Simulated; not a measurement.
Input, command and steps of a relaxation.

```yaml
crystal:
  lattice:
    - [0.0, 2.6432709935, 2.6432709935]
    - [2.6432709935, 0.0, 2.6432709935]
    - [2.6432709935, 2.6432709935, 0.0]
  atoms:
    - { symbol: Fe, position: [0.0, 0.0, 0.0], spin: 2.68 }
    - { symbol: Sb, position: [0.5, 0.5, 0.5] }
basis:
  ecutwfc: 420
kpoints:
  mp_grid: { grid: [6, 6, 6] }
hamiltonian:
  xc: pbe
scf:
  occupations: { method: gaussian, width: 0.1 }
  lower_state_search: "off"
output:
  forces: true
  stress: true
  eigenvalues: true
  populations: true
magnetization:
  spin_polarized: true
relax:
  adjacent_minimum: "off"
  f_tol: 0.04
  max_steps: 70
  cell: { stress_tol: 0.4 }
```

```bash
dft run input.yaml --threads 1 --pin off --max-ram 2560MiB --backend cpu --events-out ev --progress --plain --runs-dir out
```

Theory: DFT PBE, scalar-relativistic, plane waves, PAW.

Of 4 frames 4 are shown, positions in Å and forces in eV/Å; the SCF threshold varies from step to step. Steps run on the plane waves of an earlier cell, with a Pulay correction in the pressure. The basis is chosen afresh for the last frame, the zero of the energies, and at times for earlier ones too; energy and pressure step there, also at an unchanged geometry.

```xyz
2
Lattice="0.0000 2.6433 2.6433 2.6433 0.0000 2.6433 2.6433 2.6433 0.0000" Properties=species:S:1:pos:R:3:forces:R:3 pbc="T T T" step=1 free_energy_over_end_meV_per_atom=12.01 pressure_GPa=4.57
Fe    0.0000    0.0000    0.0000    0.0000    0.0000    0.0000
Sb    2.6433    2.6433    2.6433    0.0000    0.0000    0.0000
2
Lattice="0.0000 2.6966 2.6966 2.6966 0.0000 2.6966 2.6966 2.6966 0.0000" Properties=species:S:1:pos:R:3:forces:R:3 pbc="T T T" step=2 free_energy_over_end_meV_per_atom=1.06 pressure_GPa=-0.92
Fe    0.0000    0.0000    0.0000    0.0000    0.0000    0.0000
Sb    2.6966    2.6966    2.6966    0.0000    0.0000    0.0000
2
Lattice="0.0000 2.6874 2.6874 2.6874 0.0000 2.6874 2.6874 2.6874 0.0000" Properties=species:S:1:pos:R:3:forces:R:3 pbc="T T T" step=3 free_energy_over_end_meV_per_atom=0.34 pressure_GPa=-0.13
Fe    0.0000    0.0000    0.0000    0.0000    0.0000    0.0000
Sb    2.6874    2.6874    2.6874    0.0000    0.0000    0.0000
2
Lattice="0.0000 2.6874 2.6874 2.6874 0.0000 2.6874 2.6874 2.6874 0.0000" Properties=species:S:1:pos:R:3:forces:R:3 pbc="T T T" step=4 free_energy_over_end_meV_per_atom=0.00 pressure_GPa=-0.13
Fe    0.0000    0.0000    0.0000    0.0000    0.0000    0.0000
Sb    2.6874    2.6874    2.6874    0.0000    0.0000    0.0000
```

The start puts this composition into another compound's structure type, which needn't suit it. At the end the space group is Fm-3m (tolerance 0.05 Å).

Time: 9.8 s on 1 thread of Arm Neoverse V1 (shared host), peak memory 0.31 GiB.

The k mesh is coarse. Spin-orbit coupling is left out, which matters for the bands of heavy elements. Only parallel moments were tried here.